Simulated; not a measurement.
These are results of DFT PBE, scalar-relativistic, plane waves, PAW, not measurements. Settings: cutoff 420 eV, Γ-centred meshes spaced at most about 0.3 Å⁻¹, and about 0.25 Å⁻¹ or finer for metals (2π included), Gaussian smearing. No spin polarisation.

Each guess is relaxed in cell and atoms at zero pressure, on a coarse mesh first where it starts far from rest and then on a converged one. The steps can't lower the symmetry of the start, but it can rise. Energies are static (0 K, no zero-point motion).

Two unrelaxed guesses for ZrC:

Guess 1.

Space group Fd-3m:1 (No. 227). a = 9.259 Å, b = 9.259 Å, c = 9.259 Å, α = 90.00°, β = 90.00°, γ = 90.00°
| atom | site | symmetry | x | y | z |
| --- | --- | --- | --- | --- | --- |
| Zr | 8a | -43m | 0.2500 | 0.2500 | 0.2500 |
| Zr | 16d | .-3m | 0.1250 | 0.6250 | 0.1250 |
| C | 16c | .-3m | 0.1250 | 0.1250 | 0.1250 |
| C | 8b | -43m | 0.0000 | 0.0000 | 0.5000 |

Guess 2.

Space group P-6m2 (No. 187). a = 3.415 Å, b = 3.415 Å, c = 3.297 Å, α = 90.00°, β = 90.00°, γ = 120.00°
```
atom  site  symmetry       x       y       z
  Zr    1e      -6m2  0.6667  0.3333  0.0000
   C    1d      -6m2  0.3333  0.6667  0.5000
```

Problem. Which guess leads to the lower structure, and by how much?

Solution. Guess 2 ends lower, by 0.85 eV/atom. Guess 1: Fd-3m at 16.5 Å³/atom → Fd-3m at 18.7 Å³/atom; Guess 2: P-6m2 at 16.7 Å³/atom → P-6m2 (tungsten carbide type) at 13.6 Å³/atom. Counting C atoms around Zr (those within 1.25 times the shortest such distance or 1.15 times the sum of covalent radii, 1.27 where that leaves under three; a slash parts the counts of unlike sites), the end of guess 1 has Zr 2/4 and the end of guess 2 has Zr 6. End of guess 1. Conventional cell: a = 9.640 Å. Zr on a site of symmetry -43m is surrounded by 4 C at 2.09 Å; around Zr on a site of symmetry -3m lie 2 C at 2.09 Å; C on a site of symmetry -3m has 2 Zr at 2.09 Å; 1 more site not described. End of guess 2. Conventional cell: a = 3.270 Å, c = 2.940 Å. Zr is surrounded by 6 C at 2.39 Å and 2 Zr at 2.94 Å; C has 6 Zr at 2.39 Å.

Ends held by symmetry can be saddle points. Neither end is the lowest form computed: that has the rock salt type, space group Fm-3m (No. 225), is reached from a measured cell (COD) and lies 0.72 eV/atom below the better end. Some structure types and database cells were kept out of the candidates from the start, so a known form may be missing.
